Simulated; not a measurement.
Method: DFT PBE, scalar-relativistic, plane waves, PAW. Several structures of La₃LuO₂ were relaxed, and the powder pattern of one of them was computed from 10° to 70° in 2θ (λ = 1.5406 Å; lines under 1 % are left out).

Cu Kα1 powder pattern (kinematic, no thermal factors).
| 2θ (°) | relative intensity |
| --- | --- |
| 19.24 | 30 |
| 22.29 | 31 |
| 27.95 | 46 |
| 28.55 | 1 |
| 29.04 | 20 |
| 30.18 | 100 |
| 34.66 | 14 |
| 35.56 | 14 |
| 39.05 | 3 |
| 40.81 | 33 |
| 41.17 | 3 |
| 42.02 | 1 |
| 44.29 | 1 |
| 45.49 | 12 |
| 46.99 | 9 |
| 49.08 | 32 |
| 49.39 | 6 |
| 50.19 | 19 |
| 50.86 | 17 |
| 53.84 | 2 |
| 55.22 | 8 |
| 57.76 | 3 |
| 58.04 | 5 |
| 59.09 | 11 |
| 62.75 | 5 |
| 63.96 | 2 |
| 64.12 | 4 |
| 65.94 | 10 |
| 66.61 | 4 |
| 67.17 | 8 |
| 67.78 | 20 |
| 67.93 | 4 |
| 69.70 | 2 |

Task: Which structure gives it?
A.

```
La Lu O
1.0
     7.03695    0.00000    0.00000
    -3.51847    6.09417    0.00000
     0.00000    0.00000    3.24976
La Lu O
3 1 2
Cartesian
  3.5185 0.0000 1.6249
  1.7592 3.0471 1.6249
  -1.7592 3.0471 1.6249
  0.0000 0.0000 0.0000
  0.0000 4.0628 0.0000
  3.5185 2.0314 0.0000
```

B.

```
La Lu O
1.0
     3.69945    0.00000    0.00000
    -1.84973    3.20382    0.00000
     0.00000    0.00000   12.03519
La Lu O
3 1 2
Direct
  0.00000 0.00000 0.50000
  0.66667 0.33333 0.25563
  0.33333 0.66667 0.74437
  0.00000 0.00000 0.00000
  0.66667 0.33333 0.61760
  0.33333 0.66667 0.38240
```

C.

```
La Lu O
1.0
     4.41849    0.00000    0.00000
     0.00000    4.41849    0.00000
     0.00000    0.00000    9.21822
La Lu O
3 1 2
Direct
  0.50000 0.00000 0.93216
  0.00000 0.50000 0.93216
  0.00000 0.00000 0.34785
  0.50000 0.50000 0.57584
  0.50000 0.50000 0.36324
  0.00000 0.00000 0.84874
```

Result: C. Its strongest line, at 2θ = 30.18°, has d = λ/(2 sin θ) = 2.959 Å and is the (1 1 1) reflection of the conventional P4mm cell with a = 4.418 Å, c = 9.218 Å. The others have their strongest lines at 29.3° (A); 31.6° (B).

The cells needn't be stable.
